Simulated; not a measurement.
An input:

```yaml
crystal:
  lattice:
    - [0.0, 1.8142364597, 1.8142364597]
    - [1.8142364597, 0.0, 1.8142364597]
    - [1.8142364597, 1.8142364597, 0.0]
  atoms:
    - { symbol: Ru, position: [0.0, 0.0, 0.0] }
hamiltonian:
  xc: r2scan
  pseudopotentials:
    kind: paw
    paw:
      Ru: "pseudopotentials/Ru.paw"
basis:
  ecutwfc: 500
  fft_grid_basis: typed
kpoints:
  mp_grid: { grid: [16, 16, 16], shift: [0, 0, 0] }
magnetization:
  spin_polarized: false
scf:
  occupations: { method: fermi_dirac, width: 0.1 }
  lower_state_search: "off"
output:
  stress: true
```

Terminal output

```
Engine: dft, x86_64-unknown-linux-gnu
Pseudopotentials: kind: paw
Pseudopotential: Ru, paw, valence charge 16, recommended cutoff 500 eV (meta_gga) 
Functional definition: r2SCAN
  parameter k0 = 0.174
  parameter k1 = 0.065
  parameter a1 = 4.9479
  exchange = r2scan_x(k0 = k0, k1 = k1, a1 = a1)
  correlation = r2scan_c
Crystal: 1 atoms, lattice volume = 11.943 Å³
Basis set: ecut = 500 eV, 307 PW (Γ), exchange–correlation on 80×80×80 points (64 copies of the dense FFT grid, shifted against one another)
Bands: 12, of which v1, the nominal top of the filled ones, is band 8 counted from 1 (7 counted from 0)
Symmetry: 48 space group operations
Space group: Fm-3m (ITA 225), of the structure as read, at distance tolerance 2.3e-5 Å
k-points: 145 of 4096
Non-local potential: Ru, projectors of the file, l = 0: 3, l = 1: 2, l = 2: 2, l = 3: 1
PAW form: soft (Blöchl's): semilocal exchange-correlation on the pseudo side does not see the compensation charge
PAW frozen core: Ru, regenerated for the run's functional (the file was generated under x = pbe(κ = 0.804, μ = 0.2195149727645171), c = pbe(β = 0.06672455060314922))
PAW one-centre angular grid: Ru, 590 points (default); XC on 160 Gauss nodes
Initial density: superposition of atomic densities (neutral atoms: chi_scale 0, normalization atom), corrected by the library's trained network
Initial wavefunctions: pseudopotential atomic-orbital guess
Functional: x = r2scan, c = r2scan; τ floored in thin density (d = 2e-4 eV/Å³)
SCF iter   1: F=-5890.340462 eV  HF=-5890.330377 eV  |F-HF|=1.01e-2  |Δ(HF+E_count)|=         —  Δρ=1.16e-2  dr2=5.81e-3  dr2_τ=1.12e-2  ethr=1.77e-3  ⟨swp⟩=5.2  Hψ=10718  notcnv=0
SCF iter   2: F=-5890.342119 eV  HF=-5890.341724 eV  |F-HF|=3.95e-4  |Δ(HF+E_count)|=   1.13e-2  Δρ=4.49e-3  dr2=7.63e-4  dr2_τ=1.35e-4  ethr=3.63e-5  ⟨swp⟩=2.0  Hψ=5211  notcnv=0  defer=1
SCF iter   3: F=-5890.342216 eV  HF=-5890.342086 eV  |F-HF|=1.31e-4  |Δ(HF+E_count)|=   3.62e-4  Δρ=2.08e-3  dr2=1.23e-4  dr2_τ=2.58e-5  ethr=4.77e-6  ⟨swp⟩=2.2  Hψ=2726  notcnv=0  defer=1
SCF iter   4: F=-5890.342238 eV  HF=-5890.342236 eV  |F-HF|=2.13e-6  |Δ(HF+E_count)|=   1.50e-4  Δρ=1.80e-4  dr2=1.31e-6  dr2_τ=2.76e-7  ethr=7.69e-7  ⟨swp⟩=2.1  Hψ=3557  notcnv=0  defer=1
SCF iter   5: F=-5890.342238 eV  HF=-5890.342238 eV  |F-HF|=1.92e-8  |Δ(HF+E_count)|=   2.22e-6  Δρ=3.44e-5  dr2=4.71e-8  dr2_τ=3.46e-8  ethr=8.19e-9  ⟨swp⟩=2.0  Hψ=2914  notcnv=0  defer=1
SCF iter   6: F=-5890.342238 eV  HF=-5890.342238 eV  |F-HF|=8.14e-10  |Δ(HF+E_count)|=   3.08e-8  Δρ=5.09e-6  dr2=1.16e-9  dr2_τ=9.56e-11  ethr=2.94e-10  ⟨swp⟩=2.2  Hψ=6553  notcnv=0
SCF 1 converged in 6 iterations: F = -5890.342238 eV  dr2 = 1.16e-9
SCF converged after 6 iterations
Free energy (F): -5890.342238 eV
Harris-Foulkes:  -5890.342238 eV  (|F-HF|=8.14e-10)
Internal energy: -5890.313693 eV  (E = F + TS)
E sigma→0 (E₀):  -5890.327966 eV
Entropy (-TS):   -0.028545 eV (-28.545 meV/atom)
Fermi energy:    27.265216 eV
--- Per-component energies (eV) ---
  E_band       = -12.340629
  E_kinetic    = 520.811560
  E_local      = -1123.076749  (includes V_loc(G=0)·N_el)
  E_nonlocal   = 343.986029
  E_hartree    = 363.236631
  E_xc         = -186.417840
  E_vxc        = -270.183128  (∫ρ·V_xc dr)
  E_paw        = -3479.571028  (= ΣΔE_a)
  E_vpaw       = -229.321002  (= ΣTr[D̂ρ^β])
  E_aug_tail   = 0.000077  (compensation charges beyond the density's cutoff)
  E_vtau       = 18.968331  (kinetic-family band-sum trace: ∫τ·v_τ [+ j·A + Jᵃ·Aᵃ] dr)
  E_ewald      = -2328.971418
  E_core_change = -0.310956  (= ΣΔE_core)
  E_smearing   = -0.028545  (= −TS)
  E_closure    = 0.000000  (closes the sum)
  Σ components = -5890.342238   (vs F -5890.342238, Δ=0.00e0)
--- Stress (GPa, compression-positive) ---
       56.991151      -0.000000       0.000000
       -0.000000      56.991151      -0.000000
        0.000000      -0.000000      56.991151
  P = ⅓ Tr σ = 56.9912 GPa (569.912 kbar)
```

Launched by

```sh
dft run input.yaml --threads 1 --pin off --max-ram 3584MiB --backend cpu --events-out ev --progress --plain --runs-dir out
```

On 1 thread of Intel(R) Xeon(R) Platinum 8259CL CPU @ 2.50GHz (Skylake/Cascade Lake) (shared host) this took about 4.1 s of wall time and 4 s of CPU time.
